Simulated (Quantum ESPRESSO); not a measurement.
# Si5F (R32) in Quantum ESPRESSO: single point with WC

Aim: the single point of Si5F with WC.

Program: Quantum ESPRESSO 7.5. These are calculated values, not measurements. Logs are shortened: lines on timing, memory, paths and dates and some standing lists are left out, and cuts for length are marked.

## 1. Starting point

Symmetry: R32, No. 155, trigonal system. Conventional cell: a = 5.085 Å, b = 5.085 Å, c = 14.288 Å, α = 90.00°, β = 90.00°, γ = 120.00°. Si (site symmetry 2) is surrounded by 10 Si at 2.91 to 2.99 Å and 2 F at 2.91 Å. Around Si (site symmetry 3) lie 9 Si at 2.92 to 2.94 Å and 3 F at 2.94 Å. F (site symmetry 32) is surrounded by 12 Si at 2.91 to 2.94 Å.

The cell was built by a generator and needn't be a form met in nature.

## 2. Single point, WC

Input file pw.in:

```
&CONTROL
  calculation = 'scf'
  prefix = 'pwscf'
  outdir = './tmp'
  pseudo_dir = './pseudo'
  tprnfor = .true.
  tstress = .true.
  disk_io = 'nowf'
/
&SYSTEM
  ibrav = 0
  nat = 6
  ntyp = 2
  ecutwfc = 84
  nbnd = 20
  input_dft = 'wc'
  occupations = 'smearing'
  smearing = 'mp'
  degauss = 0.01469973
  tot_charge = 1
/
&ELECTRONS
  conv_thr = 1.2d-09
  electron_maxstep = 120
  mixing_beta = 0.5
  startingwfc = 'atomic'
/
ATOMIC_SPECIES
Si    28.0850 Si.upf
F     18.9984 F.upf
CELL_PARAMETERS angstrom
   2.5425275800    1.4679289800    4.7625524800
  -2.5425275800    1.4679289800    4.7625524800
   0.0000000000   -2.9358579700    4.7625524800
ATOMIC_POSITIONS crystal
Si     0.3397284000    0.0000000000    0.6602716000
Si     0.1665055300    0.1665055300    0.1665055300
Si     0.6602716000    0.3397284000    0.0000000000
Si     0.0000000000    0.6602716000    0.3397284000
Si     0.8334944700    0.8334944700    0.8334944700
F      0.5000000000    0.5000000000    0.5000000000
K_POINTS automatic
6 6 6 0 0 0
```

Potentials or basis: PseudoDojo 0.5 SR PBE standard.

Launch:

```
$ OMP_NUM_THREADS=1 pw.x -in pw.in > pw.out
```

pw.out:

```text
This program is part of the open-source Quantum ESPRESSO suite
     for quantum simulation of materials; please cite
         "P. Giannozzi et al., J. Phys.:Condens. Matter 21 395502 (2009);
         "P. Giannozzi et al., J. Phys.:Condens. Matter 29 465901 (2017);
         "P. Giannozzi et al., J. Chem. Phys. 152 154105 (2020);
     in publications or presentations arising from this work. More details at

     IMPORTANT: XC functional enforced from input :
     Exchange-correlation= WC
                           (   1   4  11   4   0   0   0)
     Any further DFT definition will be discarded
     Please, verify this is what you really want

     Message from routine setup:
     using ibrav=0 with symmetry is DISCOURAGED, use correct ibrav instead

     G-vector sticks info
     --------------------
     sticks:   dense  smooth     PW     G-vecs:    dense   smooth      PW
     Sum        2415    2415    687                74777    74777   11447

     Using Slab Decomposition

     bravais-lattice index     =            0
     lattice parameter (alat)  =      10.5725  a.u.
     unit-cell volume          =     719.7113 (a.u.)^3
     number of atoms/cell      =            6
     number of atomic types    =            2
     number of electrons       =        26.00
     number of Kohn-Sham states=           20
     kinetic-energy cutoff     =      84.0000  Ry
     charge density cutoff     =     336.0000  Ry
     scf convergence threshold =      1.2E-09
     mixing beta               =       0.5000
     number of iterations used =            8  plain     mixing
     Exchange-correlation= WC
                           (   1   4  11   4   0   0   0)

     celldm(1)=  10.572535  celldm(2)=   0.000000  celldm(3)=   0.000000
     celldm(4)=   0.000000  celldm(5)=   0.000000  celldm(6)=   0.000000

     crystal axes: (cart. coord. in units of alat)
               a(1) = (   0.454449   0.262376   0.851255 )
               a(2) = (  -0.454449   0.262376   0.851255 )
               a(3) = (   0.000000  -0.524753   0.851255 )

     reciprocal axes: (cart. coord. in units 2 pi/alat)
               b(1) = (  1.100233  0.635220  0.391579 )
               b(2) = ( -1.100233  0.635220  0.391579 )
               b(3) = ( -0.000000 -1.270439  0.391579 )

     PseudoPot. # 1 for Si read from file:
     Si.upf
     Pseudo is Norm-conserving + core correction, Zval =  4.0
     Generated using ONCVPSP code by D. R. Hamann
     Using radial grid of 1510 points,  6 beta functions with:
                l(1) =   0
                l(2) =   0
                l(3) =   1
                l(4) =   1
                l(5) =   2
                l(6) =   2

     PseudoPot. # 2 for F  read from file:
     F.upf
     Pseudo is Norm-conserving + core correction, Zval =  7.0
     Generated using ONCVPSP code by D. R. Hamann
     Using radial grid of  832 points,  5 beta functions with:
                l(1) =   0
                l(2) =   0
                l(3) =   1
                l(4) =   1
                l(5) =   2

     atomic species   valence    mass     pseudopotential
     Si                4.00    28.08500     Si( 1.00)
     F                 7.00    18.99840     F ( 1.00)

      6 Sym. Ops. (no inversion) found

   Cartesian axes

     site n.     atom                  positions (alat units)
         1        Si     tau(   1) = (   0.1543893  -0.2573427   0.8512547  )
         2        Si     tau(   2) = (  -0.0000000  -0.0000000   0.4252158  )
         3        Si     tau(   3) = (   0.1456706   0.2623764   0.8512547  )
         4        Si     tau(   4) = (  -0.3000599  -0.0050337   0.8512547  )
         5        Si     tau(   5) = (   0.0000000  -0.0000000   2.1285482  )
         6        F      tau(   6) = (   0.0000000  -0.0000000   1.2768820  )

     number of k points=    32  Methfessel-Paxton smearing, width (Ry)=  0.0147
                       cart. coord. in units 2pi/alat
        k(    1) = (   0.0000000   0.0000000   0.0000000), wk =   0.0092593
        k(    2) = (  -0.0000000  -0.2117399   0.0652631), wk =   0.0555556
        k(    3) = (  -0.0000000  -0.4234798   0.1305263), wk =   0.0555556
        k(    4) = (   0.0000000   0.6352197  -0.1957894), wk =   0.0277778
        k(    5) = (  -0.1833721  -0.1058700   0.1305263), wk =   0.0555556
        k(    6) = (  -0.1833721  -0.3176099   0.1957894), wk =   0.1111111
[... 24 lines left out ...]
        k(   31) = (   0.9168607   0.3176099  -0.1957894), wk =   0.0555556
        k(   32) = (   0.0000000   0.0000000  -0.5873683), wk =   0.0092593

     Dense  grid:    74777 G-vectors     FFT dimensions: (  64,  64,  64)

     Initial potential from superposition of free atoms

     starting charge      26.9969, renormalised to      26.0000
     Starting wfcs are   24 atomic wfcs

     Self-consistent Calculation

     iteration #  1     ecut=    84.00 Ry     beta= 0.50
     Davidson diagonalization with overlap
     ethr =  1.00E-02,  avg # of iterations =  3.0

     total energy              =     -91.30106507 Ry
     estimated scf accuracy    <       0.97790355 Ry
[... 26 lines left out ...]
     total energy              =     -91.66308340 Ry
     estimated scf accuracy    <       0.00350773 Ry

     iteration #  6     ecut=    84.00 Ry     beta= 0.50
     Davidson diagonalization with overlap
     c_bands:  1 eigenvalues not converged
     ethr =  1.35E-05,  avg # of iterations =  6.4

     total energy              =     -91.66271429 Ry
     estimated scf accuracy    <       0.00421978 Ry

     iteration #  7     ecut=    84.00 Ry     beta= 0.50
     Davidson diagonalization with overlap
     ethr =  1.35E-05,  avg # of iterations =  1.3
[... 39 lines left out ...]
     iteration # 13     ecut=    84.00 Ry     beta= 0.50
     Davidson diagonalization with overlap
     ethr =  1.59E-10,  avg # of iterations =  2.0

     End of self-consistent calculation

          k = 0.0000 0.0000 0.0000 (  9279 PWs)   bands (ev):

   -15.2623  -4.8338   0.4489   1.3372   1.6406   1.7786   1.7786   2.7479
     2.7479   3.1510   3.4824   3.8564   3.8564   5.2392   5.2392   6.5066
     8.5158   8.5158  10.6637  12.4041
[... 27 lines left out ...]
   -15.2566  -4.1862  -1.0066  -0.2536   0.1155   1.4323   2.3936   2.8335
     2.9184   3.7186   4.1303   5.0742   5.2036   6.3911   7.3440   7.8809
     8.2697   9.0019  10.2175  10.7890

          k =-0.1834 0.7411-0.1305 (  9360 PWs)   bands (ev):

   -15.2537  -3.4624  -2.3037  -0.4730  -0.0152   1.1709   2.4970   3.0156
     3.0964   3.6118   4.1472   5.1487   6.1208   6.9999   7.2423   8.3591
     9.3116  10.0032  10.2795  10.8421

          k =-0.1834 0.5293-0.0653 (  9375 PWs)   bands (ev):

   -15.2540  -3.6541  -2.0116  -0.5148   0.4726   0.9300   2.3088   2.6031
     3.3288   3.4816   4.0172   5.2117   6.2484   6.6352   7.6847   8.3527
     9.1820   9.6367  10.3505  11.0263

          k =-0.1834 0.3176 0.0000 (  9378 PWs)   bands (ev):

   -15.2573  -4.3215  -0.6716  -0.1440   0.9342   1.3332   1.8340   2.4736
     2.5321   3.6059   3.8301   5.0558   5.5635   6.1397   7.0236   8.1290
     8.2216   9.5510   9.7385  11.2254

          k =-0.3667-0.2117 0.2611 (  9345 PWs)   bands (ev):

   -15.2551  -3.9083  -1.0451  -0.6923  -0.3739   0.5639   2.4593   3.2686
     3.3400   3.9820   4.8196   5.8333   5.9872   6.4679   6.9499   8.0594
     8.2620   9.3676   9.5679  10.4985

          k =-0.3667 0.8470-0.0653 (  9358 PWs)   bands (ev):

   -15.2530  -3.2763  -1.8318  -1.3988  -0.6103   1.0307   2.5094   3.1966
     3.3813   4.4580   4.8378   5.4391   6.2746   7.2442   7.8573   8.0871
     8.8551   9.1841   9.5243  10.2459

          k =-0.3667 0.6352 0.0000 (  9382 PWs)   bands (ev):

   -15.2525  -2.8799  -2.3989  -1.5838  -0.2547   1.1711   2.8435   3.0543
     3.2256   3.8896   4.6673   5.7055   6.2308   6.3284   7.8236   7.8557
     9.5343   9.5844  10.5919  11.5038

          k = 0.5501 0.3176-0.3916 (  9354 PWs)   bands (ev):
[... 7 lines left out ...]
   -15.2612  -4.7030  -0.7781   1.3732   1.5902   2.2715   2.3369   2.4606
     2.9848   3.0071   3.3008   4.2887   4.5254   5.4887   5.6761   6.1053
     8.2806   9.0870  10.3754  10.8035

          k = 0.0000-0.2117 0.2611 (  9337 PWs)   bands (ev):

   -15.2588  -4.4291  -1.1986   0.0209   1.5030   2.1101   2.2363   2.5517
     3.1452   3.2539   3.8259   4.6515   5.0522   6.0697   6.2885   7.2161
     7.9501   9.0132  10.0252  10.8724

          k = 0.0000 0.8470-0.0653 (  9354 PWs)   bands (ev):
[... 19 lines left out ...]
   -15.2580  -4.3027  -1.5626   0.2900   0.8427   1.2975   2.4071   3.0549
     3.2681   4.1083   4.6007   4.7918   5.1697   5.5968   6.2421   7.3979
     7.9011   9.3327   9.5627  10.2206

          k =-0.1834 0.9528 0.0000 (  9340 PWs)   bands (ev):

   -15.2551  -3.7997  -1.8225  -0.9784   0.2308   1.7474   2.3605   3.1176
     3.2357   3.9430   4.6774   5.4042   5.8676   6.6201   6.9332   7.8053
     8.6876   9.0923   9.6972  10.5345

          k =-0.1834 0.7411 0.0653 (  9356 PWs)   bands (ev):

   -15.2530  -3.0174  -2.4727  -1.4681  -0.0614   1.7466   2.2894   2.9692
     3.1304   3.8753   4.8948   5.4385   6.0814   6.8151   8.1588   8.3684
     8.9871   9.4921  10.0415  10.7170

          k =-0.1834 0.5293 0.1305 (  9383 PWs)   bands (ev):

   -15.2537  -3.5894  -1.5991  -1.2035  -0.0600   1.2061   2.1777   2.8388
     3.3985   3.9269   4.6640   4.8998   6.1821   7.1368   7.6549   8.0518
     9.3391   9.5362  10.1156  10.6156

          k = 0.7335 0.4235-0.3263 (  9345 PWs)   bands (ev):
[... 7 lines left out ...]
   -15.2527  -2.7808  -2.3898  -1.8416  -0.3077   1.3429   2.3908   3.1816
     3.4172   4.3284   4.5969   6.1996   6.5751   6.8765   7.8910   8.4029
     8.5338   9.1673   9.6535  10.1702

          k = 0.7335-0.0000-0.1958 (  9382 PWs)   bands (ev):

   -15.2525  -2.8878  -2.3715  -1.6259  -0.2006   1.1131   3.0405   3.0764
     3.2982   3.3457   5.3793   5.6386   5.9477   6.2180   7.3252   8.3824
     9.2606  10.1412  10.6448  11.3650

          k = 0.5501 0.3176-0.1958 (  9341 PWs)   bands (ev):
[... 37 lines left out ...]
   -15.2578  -4.0314  -2.6559   1.2427   1.3711   1.3711   2.6368   2.6368
     3.1663   4.0046   4.2396   4.2396   6.2863   6.4526   6.4526   7.9956
     8.5757   8.5757   8.6464   8.7949

     the Fermi energy is     6.2366 ev

!    total energy              =     -91.66295775 Ry
     estimated scf accuracy    <          2.8E-10 Ry
     smearing contrib. (-TS)   =      -0.00060874 Ry
     internal energy E=F+TS    =     -91.66234900 Ry

     The total energy is F=E-TS. E is the sum of the following terms:
     one-electron contribution =     -15.12236752 Ry
     hartree contribution      =      21.39426575 Ry
     xc contribution           =     -24.80799071 Ry
     ewald contribution        =     -73.12625652 Ry

     convergence has been achieved in  13 iterations

     Forces acting on atoms (cartesian axes, Ry/au):

     atom    1 type  1   force =    -0.00208435   -0.00361020   -0.00000000
     atom    2 type  1   force =    -0.00000000    0.00000000   -0.01399521
     atom    3 type  1   force =     0.00416869   -0.00000000   -0.00000000
     atom    4 type  1   force =    -0.00208435    0.00361020    0.00000000
     atom    5 type  1   force =    -0.00000000    0.00000000    0.01399521
     atom    6 type  2   force =    -0.00000000    0.00000000    0.00000000

     Total force =     0.021068     Total SCF correction =     0.000002

     Computing stress (Cartesian axis) and pressure

          total   stress  (Ry/bohr**3)                   (kbar)     P=     -304.02
  -0.00206451   0.00000000  -0.00000000         -303.70        0.00       -0.00
  -0.00000000  -0.00206451  -0.00000000           -0.00     -303.70       -0.00
   0.00000000  -0.00000000  -0.00207111            0.00       -0.00     -304.67

=------------------------------------------------------------------------------=
   JOB DONE.
=------------------------------------------------------------------------------=
```

It took 1.8 min on 1 thread of Intel Xeon Platinum 8488C (Sapphire Rapids), shared host; peak memory 0.22 GiB.

Results:

- Free energy: -1247.1381 eV
- Pressure: -30.4 GPa
- Largest force: 0.360 eV/Å
- Band gap on the k mesh: none (metal or under the smearing width)

Forces in eV/Å, atoms in the order of the input:
```
Si  -0.054 -0.093  0.000
Si   0.000  0.000 -0.360
Si   0.107  0.000  0.000
Si  -0.054  0.093  0.000
Si   0.000  0.000  0.360
F    0.000  0.000  0.000
```

Caveat: the cell carries a net charge on a neutralising background, which shifts energy and pressure; the potentials were made for another functional, which shifts forces and pressure; the pressure on the cell as given is tens of GPa.

## 3. The reference run

An earlier run on the cell as given: functional PBE; potentials or basis SSSP 1.3 efficiency PBE; cutoff 748 eV; density cutoff 5987 eV; k mesh 6 × 6 × 6; occupations fermi-dirac, width 0.05 eV; no spin polarisation.

- Pressure: -12.0 GPa
- Largest force: 0.511 eV/Å
- Band gap on the k mesh: none (metal or under the smearing width)
